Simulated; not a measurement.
BaO built on the h-MgO prototype: a field-response calculation (clamped ions) in a plane-wave code (PBE). The cell was relaxed beforehand with r2SCAN.

input.yaml:
```yaml
crystal:
  lattice:
    - [4.5369926382, 0.0, 0.0]
    - [-2.2684963191, 3.9291508815, 0.0]
    - [0.0, 0.0, 5.5792976285]
  atoms:
    - { symbol: Ba, position: [0.3333333333, 0.6666666667, 0.25] }
    - { symbol: Ba, position: [0.6666666667, 0.3333333333, 0.75] }
    - { symbol: O, position: [0.6666666667, 0.3333333333, 0.25] }
    - { symbol: O, position: [0.3333333333, 0.6666666667, 0.75] }
kpoints:
  mp_grid: { grid: [6, 6, 4] }
hamiltonian:
  xc: pbe
scf:
  occupations: { method: fixed }
dielectric: {}
```

Run as `dft run input.yaml --threads 2 --pin off --max-ram 2211MiB --backend cpu --events-out ev --progress --plain --runs-dir out`.

Question: What will the output look like, and what does it show?

Answer: Abridged output:
```
Functional definition: PBE
Crystal: 4 atoms, lattice volume = 99.460 Å³
Basis set: ecut = 420 eV, 1897 PW (Γ)
Bands: 20, of which v1, the nominal top of the filled ones, is band 16 counted from 1 (15 counted from 0)
Symmetry: 24 space group operations
k-points: 47 of 144 (irreducible under 2 space group operations, time reversal used)
SCF converged after 9 iterations
Free energy (F): -13039.061170 eV
Fermi energy:    6.848323 eV
--- Dielectric response (ions clamped): 3 representative field directions + reference, inside a basis on a mesh of 384 k-points ---
  ε∞ (high-frequency dielectric tensor):
        3.653991     0.000000     0.000000
        0.000000     3.653991     0.000000
        0.000000     0.000000     3.638323
  Born effective charges Z* (e; rows j = field, columns β = displacement):
    site 0:
         2.40252    0.00000    0.00000
         0.00000    2.40252    0.00000
         0.00000    0.00000    2.60927
    site 1:
         2.40252    0.00000    0.00000
         0.00000    2.40252    0.00000
         0.00000    0.00000    2.60927
    site 2:
        -2.40252    0.00000    0.00000
         0.00000   -2.40252    0.00000
         0.00000    0.00000   -2.60927
    site 3:
        -2.40252    0.00000    0.00000
         0.00000   -2.40252    0.00000
         0.00000    0.00000   -2.60927
  ε∞ is read to err by 9.6e-3, Z* by 1.1e-2 e
```
The trailing digits, and the zero of the energies, depend on the potentials and thresholds.

The clamped-ion dielectric constant comes out as 3.65 along x and y, 3.64 along z. Born charges, averaged over directions: Ba +2.47, O -2.47 e.

The calculation is spin-unpolarised, and the structure need not be a phase that has been made.

Time and hardware: 4 timed runs behind this (inputs of 4 atoms) took 13 to 99 s of wall time each, on 2 threads (processor not recorded). Of these: PBE band structure, 13 s; PBE relaxation, 35 s; r2SCAN relaxation, 53 s. Each time covers all that its run computed. The program was a development build.
